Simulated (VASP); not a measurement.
**2H-MoTe2 monolayer and its bilayer**

What are the lattice, gap and band positions of 2H-MoTe2 monolayer, and what does a second sheet change?

Program: VASP 6.6.1. Level of theory: r2SCAN with rVV10, no spin polarisation; plane waves and PAW (Mo, Te). Results are calculated unless marked as measured.

**1. Starting point**

The cell holds 3 atoms: 1 Mo and 2 Te. Its edges and angles: a = 3.550 Å, b = 3.550 Å, c = 22.000 Å, α = 90.0°, β = 90.0°, γ = 120.0°. Vacuum lies along c.

**2. Relaxing the monolayer**

The sheet's cell relaxes in its plane with the atoms, while the vacuum is kept.

Input file INCAR:

```
SYSTEM = Te2Mo
PREC = Normal
ENCUT = 350
EDIFF = 1E-06
NELM = 120
ISMEAR = 0
SIGMA = 0.03
LREAL = .FALSE.
ALGO = Normal
METAGGA = R2SCAN
LUSE_VDW = .TRUE.
IVDW_NL = 2
BPARAM = 11.95
CPARAM = 0.0093
LASPH = .TRUE.
NBANDS = 15
LORBIT = 11
LWAVE = .FALSE.
LCHARG = .FALSE.
KPAR = 4
IBRION = 2
NSW = 50
ISIF = 3
EDIFFG = -0.015
POTIM = 0.4
IDIPOL = 3
LDIPOL = .TRUE.
DIPOL = 0.5 0.5 0.5
LATTICE_CONSTRAINTS = .TRUE. .TRUE. .FALSE.
```

Input file POSCAR:

```
Te2Mo
1.0
    3.5500000000      0.0000000000      0.0000000000
   -1.7750000000      3.0743901834      0.0000000000
    0.0000000000      0.0000000000     22.0000000000
Mo Te
1 2
Direct
    0.3333333333      0.6666666667      0.5000000000
    0.6666666667      0.3333333333      0.4179545455
    0.6666666667      0.3333333333      0.5820454545
```

Input file KPOINTS:

```
Automatic mesh
0
Gamma
12 12 1
0 0 0
```

Potentials, in the order of the species: Mo and Te (PBE family, release 64).

On the command line:

```sh
> mpirun -np 4 vasp_std
```

The program printed:

```text
[banner, memory and clock lines left out]
running    4 mpi-ranks, on    1 nodes
 distrk:  each k-point on    1 cores,    4 groups
 distr:  one band on    1 cores,    1 groups

 POSCAR found type information on POSCAR MoTe
 POSCAR found :  2 types and       3 ions
|                                                                             |
|               ----> ADVICE to this user running VASP <----                  |
|                                                                             |
|     You have switched on vdW-DFT.                                           |
|     This routine was written and supplied by Jiri Klimes. We recommend      |
|     that you carefully read and cite the following publications:            |
|       J. Klimes, D.R. Bowler, A. Michelides                                 |
|          J. Phys.: Cond Matt. 22 022201 (2010)                              |
|       J. Klimes, D.R. Bowler, A. Michelides                                 |
|          Phys. Rev. B. 83, 195131 (2011)                                    |
|     and references therein.                                                 |
|                                                                             |

|                                                                             |
|               ----> ADVICE to this user running VASP <----                  |
|                                                                             |
|     You enforced a specific xc type in the INCAR file but a different       |
|     [... a line on the potential file left out ...]
|     I HOPE YOU KNOW WHAT YOU ARE DOING!                                     |
|                                                                             |

 LDA part: xc-table for (None), standard interpolation
 POSCAR, INCAR and KPOINTS ok, starting setup
 FFT: planning ... GRIDC
 FFT: planning ... GRID_SOFT
 FFT: planning ... GRID
 WAVECAR not read
 entering main loop
       N       E                     dE             d eps       ncg     rms          rms(c)
Total rVV10 correction in eV:      0.6648910    29.8997780
Total rVV10 correction in eV:      0.6648910    29.8997780
Total rVV10 correction in eV:      0.6648910    29.8997780
Total rVV10 correction in eV:      0.6648910    29.8997780
DAV:   1     0.327033621405E+02    0.32703E+02   -0.48177E+03   570   0.642E+02
DAV:   2    -0.705652870101E+02   -0.10327E+03   -0.96087E+02   877   0.133E+02
DAV:   3    -0.796374561617E+02   -0.90722E+01   -0.89490E+01   815   0.485E+01
DAV:   4    -0.798452608100E+02   -0.20780E+00   -0.20755E+00   738   0.927E+00
DAV:   5    -0.798488643976E+02   -0.36036E-02   -0.36035E-02   907   0.109E+00    0.156E+01
Total rVV10 correction in eV:      0.6573008    29.9002202
Total rVV10 correction in eV:      0.6573008    29.9002202
Total rVV10 correction in eV:      0.6573008    29.9002202
Total rVV10 correction in eV:      0.6573008    29.9002202
DAV:   6    -0.774838492084E+02    0.23650E+01   -0.41388E+00   689   0.130E+01    0.820E+00
Total rVV10 correction in eV:      0.6530362    29.9040580
Total rVV10 correction in eV:      0.6530362    29.9040580
Total rVV10 correction in eV:      0.6530362    29.9040580
Total rVV10 correction in eV:      0.6530362    29.9040580
DAV:   7    -0.773542803323E+02    0.12957E+00   -0.32974E+00   696   0.135E+01    0.586E+00
Total rVV10 correction in eV:      0.6521420    29.9037875
Total rVV10 correction in eV:      0.6521420    29.9037875
Total rVV10 correction in eV:      0.6521420    29.9037875
Total rVV10 correction in eV:      0.6521420    29.9037875
DAV:   8    -0.771017533723E+02    0.25253E+00   -0.47590E-01   696   0.548E+00    0.920E-01
Total rVV10 correction in eV:      0.6532903    29.9037486
Total rVV10 correction in eV:      0.6532903    29.9037486
Total rVV10 correction in eV:      0.6532903    29.9037486
Total rVV10 correction in eV:      0.6532903    29.9037486
DAV:   9    -0.771222126654E+02   -0.20459E-01   -0.73989E-02   738   0.170E+00    0.451E-01
Total rVV10 correction in eV:      0.6548635    29.9034271
Total rVV10 correction in eV:      0.6548635    29.9034271
Total rVV10 correction in eV:      0.6548635    29.9034271
Total rVV10 correction in eV:      0.6548635    29.9034271
DAV:  10    -0.771226405307E+02   -0.42787E-03   -0.29248E-03   691   0.427E-01    0.229E-01
Total rVV10 correction in eV:      0.6566366    29.9028956
Total rVV10 correction in eV:      0.6566366    29.9028956
Total rVV10 correction in eV:      0.6566366    29.9028956
Total rVV10 correction in eV:      0.6566366    29.9028956
DAV:  11    -0.771236985683E+02   -0.10580E-02   -0.11995E-03   654   0.245E-01    0.158E-01
Total rVV10 correction in eV:      0.6571167    29.9025139
Total rVV10 correction in eV:      0.6571167    29.9025139
Total rVV10 correction in eV:      0.6571167    29.9025139
Total rVV10 correction in eV:      0.6571167    29.9025139
DAV:  12    -0.771242034023E+02   -0.50483E-03   -0.17850E-04   689   0.893E-02    0.665E-02
Total rVV10 correction in eV:      0.6584730    29.9015434
Total rVV10 correction in eV:      0.6584730    29.9015434
Total rVV10 correction in eV:      0.6584730    29.9015434
Total rVV10 correction in eV:      0.6584730    29.9015434
DAV:  13    -0.771253253681E+02   -0.11220E-02   -0.69900E-04   605   0.161E-01    0.493E-02
Total rVV10 correction in eV:      0.6587637    29.9010984
Total rVV10 correction in eV:      0.6587637    29.9010984
Total rVV10 correction in eV:      0.6587637    29.9010984
Total rVV10 correction in eV:      0.6587637    29.9010984
DAV:  14    -0.771256025938E+02   -0.27723E-03   -0.49815E-05   675   0.466E-02    0.120E-02
Total rVV10 correction in eV:      0.6595052    29.9003698
Total rVV10 correction in eV:      0.6595052    29.9003698
Total rVV10 correction in eV:      0.6595052    29.9003698
Total rVV10 correction in eV:      0.6595052    29.9003698
DAV:  15    -0.771260563556E+02   -0.45376E-03   -0.17032E-04   605   0.822E-02    0.172E-02
Total rVV10 correction in eV:      0.6596718    29.9001347
Total rVV10 correction in eV:      0.6596718    29.9001347
Total rVV10 correction in eV:      0.6596718    29.9001347
Total rVV10 correction in eV:      0.6596718    29.9001347
DAV:  16    -0.771262161731E+02   -0.15982E-03   -0.29465E-05   668   0.319E-02    0.816E-03
Total rVV10 correction in eV:      0.6597883    29.8999211
Total rVV10 correction in eV:      0.6597883    29.8999211
Total rVV10 correction in eV:      0.6597883    29.8999211
Total rVV10 correction in eV:      0.6597883    29.8999211
DAV:  17    -0.771263704688E+02   -0.15430E-03   -0.35250E-05   654   0.281E-02    0.339E-03
Total rVV10 correction in eV:      0.6598005    29.8998098
Total rVV10 correction in eV:      0.6598005    29.8998098
Total rVV10 correction in eV:      0.6598005    29.8998098
Total rVV10 correction in eV:      0.6598005    29.8998098
DAV:  18    -0.771264442560E+02   -0.73787E-04   -0.17246E-05   724   0.183E-02    0.324E-03
Total rVV10 correction in eV:      0.6597995    29.8997881
Total rVV10 correction in eV:      0.6597995    29.8997881
Total rVV10 correction in eV:      0.6597995    29.8997881
Total rVV10 correction in eV:      0.6597995    29.8997881
DAV:  19    -0.771264554623E+02   -0.11206E-04   -0.11510E-06   644   0.714E-03    0.994E-04
Total rVV10 correction in eV:      0.6597971    29.8997814
Total rVV10 correction in eV:      0.6597971    29.8997814
Total rVV10 correction in eV:      0.6597971    29.8997814
Total rVV10 correction in eV:      0.6597971    29.8997814
DAV:  20    -0.771264568799E+02   -0.14177E-05   -0.17813E-07   565   0.367E-03    0.378E-04
Total rVV10 correction in eV:      0.6597952    29.8997783
Total rVV10 correction in eV:      0.6597952    29.8997783
Total rVV10 correction in eV:      0.6597952    29.8997783
Total rVV10 correction in eV:      0.6597952    29.8997783
DAV:  21    -0.771264572111E+02   -0.33119E-06   -0.12308E-07   474   0.342E-03
Total rVV10 correction in eV:      0.6597933    29.8997799
Total rVV10 correction in eV:      0.6597933    29.8997799
Total rVV10 correction in eV:      0.6597933    29.8997799
Total rVV10 correction in eV:      0.6597933    29.8997799
Total rVV10 correction in eV:      0.6597942    29.8997785
Total rVV10 correction in eV:      0.6597942    29.8997785
Total rVV10 correction in eV:      0.6597942    29.8997785
Total rVV10 correction in eV:      0.6597942    29.8997785
   1 F= -.77126457E+02 E0= -.77126457E+02  d E =-.771265E+02
 curvature:   0.00 expect dE= 0.000E+00 dE for cont linesearch  0.000E+00
 trial: gam= 0.00000 g(F)=  0.329E-02 g(S)=  0.674E-02 ort = 0.000E+00 (trialstep = 0.100E+01)
 search vector abs. value=  0.100E-01
 bond charge predicted
       N       E                     dE             d eps       ncg     rms          rms(c)
Total rVV10 correction in eV:      0.6584293    29.8997790
Total rVV10 correction in eV:      0.6584293    29.8997790
Total rVV10 correction in eV:      0.6584293    29.8997790
Total rVV10 correction in eV:      0.6584293    29.8997790
DAV:   1    -0.771326419859E+02   -0.61851E-02   -0.35124E-01   570   0.342E+00    0.856E-01
Total rVV10 correction in eV:      0.6568382    29.8998392
Total rVV10 correction in eV:      0.6568382    29.8998392
Total rVV10 correction in eV:      0.6568382    29.8998392
Total rVV10 correction in eV:      0.6568382    29.8998392
DAV:   2    -0.771307542243E+02    0.18878E-02   -0.11919E-02   605   0.649E-01    0.427E-01
Total rVV10 correction in eV:      0.6553484    29.8998490
Total rVV10 correction in eV:      0.6553484    29.8998490
Total rVV10 correction in eV:      0.6553484    29.8998490
Total rVV10 correction in eV:      0.6553484    29.8998490
DAV:   3    -0.771294108854E+02    0.13433E-02   -0.25446E-03   633   0.268E-01    0.991E-02
Total rVV10 correction in eV:      0.6550698    29.8998039
Total rVV10 correction in eV:      0.6550698    29.8998039
Total rVV10 correction in eV:      0.6550698    29.8998039
Total rVV10 correction in eV:      0.6550698    29.8998039
DAV:   4    -0.771293809037E+02    0.29982E-04   -0.43292E-04   633   0.149E-01    0.539E-02
Total rVV10 correction in eV:      0.6550331    29.8998215
Total rVV10 correction in eV:      0.6550331    29.8998215
Total rVV10 correction in eV:      0.6550331    29.8998215
Total rVV10 correction in eV:      0.6550331    29.8998215
DAV:   5    -0.771293705877E+02    0.10316E-04   -0.12407E-04   633   0.873E-02    0.515E-02
Total rVV10 correction in eV:      0.6548741    29.8998003
Total rVV10 correction in eV:      0.6548741    29.8998003
Total rVV10 correction in eV:      0.6548741    29.8998003
Total rVV10 correction in eV:      0.6548741    29.8998003
DAV:   6    -0.771293792927E+02   -0.87049E-05   -0.62611E-05   634   0.520E-02    0.135E-02
Total rVV10 correction in eV:      0.6548539    29.8997995
Total rVV10 correction in eV:      0.6548539    29.8997995
Total rVV10 correction in eV:      0.6548539    29.8997995
Total rVV10 correction in eV:      0.6548539    29.8997995
DAV:   7    -0.771293802122E+02   -0.91959E-06   -0.68023E-06   691   0.179E-02
Total rVV10 correction in eV:      0.6548547    29.8997783
Total rVV10 correction in eV:      0.6548547    29.8997783
Total rVV10 correction in eV:      0.6548547    29.8997783
Total rVV10 correction in eV:      0.6548547    29.8997783
Total rVV10 correction in eV:      0.6548506    29.8997983
Total rVV10 correction in eV:      0.6548506    29.8997983
Total rVV10 correction in eV:      0.6548506    29.8997983
Total rVV10 correction in eV:      0.6548506    29.8997983
   2 F= -.77129380E+02 E0= -.77129380E+02  d E =-.292300E-02
[...]
3 F= -.77130038E+02 E0= -.77130038E+02  d E =-.358120E-02
[...]
4 F= -.77130033E+02 E0= -.77130033E+02  d E =-.357574E-02
[...]
5 F= -.77130199E+02 E0= -.77130199E+02  d E =-.166140E-03
 trial-energy change:   -0.000166  1 .order   -0.000173   -0.000221   -0.000125
 step:   2.1652(harm=  2.1652)  dis= 0.00418  next Energy=   -77.130288 (dE=-0.255E-03)
 bond charge predicted
       N       E                     dE             d eps       ncg     rms          rms(c)
Total rVV10 correction in eV:      0.6568820    29.8997776
Total rVV10 correction in eV:      0.6568820    29.8997776
Total rVV10 correction in eV:      0.6568820    29.8997776
Total rVV10 correction in eV:      0.6568820    29.8997776
DAV:   1    -0.771303265747E+02   -0.12683E-03   -0.75282E-03   577   0.498E-01    0.503E-02
Total rVV10 correction in eV:      0.6570558    29.8997807
Total rVV10 correction in eV:      0.6570558    29.8997807
Total rVV10 correction in eV:      0.6570558    29.8997807
Total rVV10 correction in eV:      0.6570558    29.8997807
DAV:   2    -0.771303240163E+02    0.25583E-05   -0.36549E-04   570   0.132E-01    0.366E-02
Total rVV10 correction in eV:      0.6571231    29.8997783
Total rVV10 correction in eV:      0.6571231    29.8997783
Total rVV10 correction in eV:      0.6571231    29.8997783
Total rVV10 correction in eV:      0.6571231    29.8997783
DAV:   3    -0.771303114070E+02    0.12609E-04   -0.32009E-05   682   0.435E-02    0.188E-02
Total rVV10 correction in eV:      0.6572200    29.8997776
Total rVV10 correction in eV:      0.6572200    29.8997776
Total rVV10 correction in eV:      0.6572200    29.8997776
Total rVV10 correction in eV:      0.6572200    29.8997776
DAV:   4    -0.771303032304E+02    0.81766E-05   -0.25974E-05   570   0.329E-02    0.142E-02
Total rVV10 correction in eV:      0.6572367    29.8997774
Total rVV10 correction in eV:      0.6572367    29.8997774
Total rVV10 correction in eV:      0.6572367    29.8997774
Total rVV10 correction in eV:      0.6572367    29.8997774
DAV:   5    -0.771303018007E+02    0.14297E-05   -0.19328E-06   446   0.114E-02    0.884E-03
Total rVV10 correction in eV:      0.6572575    29.8997778
Total rVV10 correction in eV:      0.6572575    29.8997778
Total rVV10 correction in eV:      0.6572575    29.8997778
Total rVV10 correction in eV:      0.6572575    29.8997778
DAV:   6    -0.771303012797E+02    0.52098E-06   -0.23769E-06   570   0.934E-03
Total rVV10 correction in eV:      0.6572388    29.8997785
Total rVV10 correction in eV:      0.6572388    29.8997785
Total rVV10 correction in eV:      0.6572388    29.8997785
Total rVV10 correction in eV:      0.6572388    29.8997785
Total rVV10 correction in eV:      0.6572503    29.8997783
Total rVV10 correction in eV:      0.6572503    29.8997783
Total rVV10 correction in eV:      0.6572503    29.8997783
Total rVV10 correction in eV:      0.6572503    29.8997783
   6 F= -.77130301E+02 E0= -.77130301E+02  d E =-.268325E-03
 curvature:  -1.10 expect dE=-0.639E-05 dE for cont linesearch -0.235E-05
 trial: gam=-0.05571 g(F)=  0.465E-05 g(S)=  0.115E-05 ort = 0.226E-04 (trialstep = 0.118E+01)
 search vector abs. value=  0.402E-05
 reached required accuracy - stopping structural energy minimisation
```

Elapsed: 4.4 min, on 4 MPI ranks of AMD EPYC 7R43, shared host; peak memory 1.1 GiB; 18 min of CPU time.

The logs omit lines about the potential files and the build; timing stands in the text.

[end of part 1 of 8]

[Lines on the potential files, build, host, timing and source positions are cut from VASP's logs without a mark.]

[Logs are printed without paths, hosts, clocks, repeated set-up lines and the standing remarks that a program may print on its own settings, such as how far it seeks lower states.]

[Hosts, paths, dates, database ids (printed as entryN), source tags and the programs' standing remarks are cut or masked in the printed files.]

[Runs that stopped without an error message from VASP are left out.]

[In band tables of VASP the shares of atoms and orbitals are scaled to a sum of 1 inside the atoms' spheres.]
